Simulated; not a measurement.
All numbers below come from DFT PBE, scalar-relativistic, plane waves, PAW. All cells share a 420 eV cutoff and Γ-centred k meshes spaced at most about 0.3 Å⁻¹ (about 0.25 or finer for metals, 2π included). Spin is collinear in cells that carry moments; the others ran without spin or lost their moments.

These are static total energies at zero pressure.

Compare these two cells of NbPdSe3, each relaxed at this level.

A. (no moments)

Space group P6/mmm (No. 191). a = 5.512 Å, b = 5.512 Å, c = 5.075 Å, α = 90.00°, β = 90.00°, γ = 120.00°
```csv
atom,site,symmetry,x,y,z
Nb,1b,6/mmm,0.0000,0.0000,0.5000
Pd,1a,6/mmm,0.0000,0.0000,0.0000
Se,3g,mmm,0.5000,0.0000,0.5000
```

B. (parallel moments up to 1.9 μB)

Space group P6/mmm (No. 191). a = 5.601 Å, b = 5.601 Å, c = 5.057 Å, α = 90.00°, β = 90.00°, γ = 120.00°
```csv
atom,site,symmetry,x,y,z
Nb,1a,6/mmm,0.0000,0.0000,0.0000
Pd,1b,6/mmm,0.0000,0.0000,0.5000
Se,3g,mmm,0.5000,0.0000,0.5000
```

**Question.** Which placement of the atoms is lower in energy, and by how much?

**Answer.** A is lower, by 0.54 eV/atom. The two share one framework of sites and differ in which element sits where. A has space group P6/mmm (No. 191), 26.7 Å³/atom and no gap on its mesh; B has space group P6/mmm (No. 191), 27.5 Å³/atom and no gap. Counting Se atoms around Nb and Pd (those within 1.25 times the shortest such distance or 1.15 times the sum of covalent radii, 1.27 where that leaves under three; the shortest distance is added where it exceeds 1.18 times the sum of covalent radii), A has Nb 6, Pd 12 from 3.7 Å and B has Nb 12 from 3.8 Å, Pd 6. Their magnetic states differ too. Even the lower one lies +0.42 eV/atom against the reference forms of the elements (uncorrected), so neither is stable at this level. In A, around Nb lie 2 Pd at 2.54 Å and 6 Se at 2.76 Å; Pd is surrounded by 2 Nb at 2.54 Å; Se is surrounded by 4 Se at 2.76 Å and 2 Nb at 2.76 Å. In B, around Nb lie 2 Pd at 2.53 Å; Pd has 2 Nb at 2.53 Å and 6 Se at 2.80 Å; Se has 2 Pd at 2.80 Å and 4 Se at 2.80 Å. Both come from invented guesses. The lowest form computed isn't among them: it has space group P4mm (No. 99), 31.0 Å³/atom and lies 0.81 eV/atom below the best shown.

In P6/mmm at 26.7 Å³/atom an odd number of electrons in the primitive cell allows no gap without spin; a larger cell or a magnetic state could open one. A magnetic state wasn't ruled out in cells without spin, among them P6/mmm at 26.7 Å³/atom. The magnetic state reached may not be the lowest.
